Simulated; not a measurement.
# Na2H6PtO6: Na-23 NMR of the central transition

Cell: an entry of the Crystallography Open Database (COD), ions relaxed with PBE at fixed cell.

Space group P-3 (No. 147); a = 5.8310, c = 4.7550 Å, γ = 120.00°.

```csv
site,Wyckoff,site symmetry,x,y,z
Na,2d,3..,0.3333,0.6667,0.0553
H,6g,1,0.3244,0.1445,0.3961
Pt,1a,-3..,0.0000,0.0000,0.0000
O,6g,1,0.2976,0.0202,0.2431
```

One atom of each set is listed.

Method: Kohn–Sham DFT, r2SCAN, plane waves and PAW, scalar-relativistic, 500 eV cutoff, Γ-centred 5×5×5 k-points, Fermi–Dirac smearing 0.02 eV.

Na-23 has I = 3/2 and Q = 104.0 mb (Pyykkö 2018); at 35.2 T its Larmor frequency is ν₀ = 396.7 MHz. Only the quadrupole interaction is simulated: positions count from each site's isotropic chemical shift, and J coupling is left out, as are shift anisotropy and dipolar coupling, which fast spinning averages.

Q: Simulate the second-order pattern (fast magic-angle spinning, Gaussian broadening 0.009 kHz) of site Na (6 O at 2.35–2.46 Å).

A: The calculation gives C_Q = 1.51 MHz and η = 0.00, so ν_Q = 0.754 MHz and the centre of gravity lies at -0.361 ppm (-0.143 kHz).

offset (kHz), height and a bar:
```
  -0.3721          0 
  -0.3612          1 
  -0.3502          4 #
  -0.3393          4 #
  -0.3283          4 #
  -0.3174          5 #
  -0.3064          5 #
  -0.2954          5 #
  -0.2845          5 #
  -0.2735          5 ##
  -0.2626          5 ##
  -0.2516          5 ##
  -0.2406          6 ##
  -0.2297         26 ########
  -0.2187         77 #######################
  -0.2078         49 ###############
  -0.1968         39 ############
  -0.1858         35 ##########
  -0.1749         33 ##########
  -0.1639         32 #########
  -0.1530         31 #########
  -0.1420         31 #########
  -0.1311         31 #########
  -0.1201         32 ##########
  -0.1091         34 ##########
  -0.0982         36 ###########
  -0.0872         40 ############
  -0.0763         47 ##############
  -0.0653         64 ###################
  -0.0543        100 ##############################
  -0.0434         16 #####
  -0.0324          0
```

An axis of threefold or higher order runs through Na, so V_zz lies along it and η is zero.

At this cell the principal stresses reach 5 GPa in size with r2SCAN, which can matter for small gradients. The largest force is 0.4 eV/Å, so the atoms aren't at the calculated equilibrium and relaxing them would move these values.

The run took 25 s of wall time (25 s of CPU time) and 0.87 GiB at its peak, on 1 thread of Intel Xeon Platinum 8375C CPU @ 2.90GHz (Ice Lake) (x86_64; 2 cores open to the job, memory cap 2.5 GiB, no GPU), a shared host with a load of 0.6 a core.
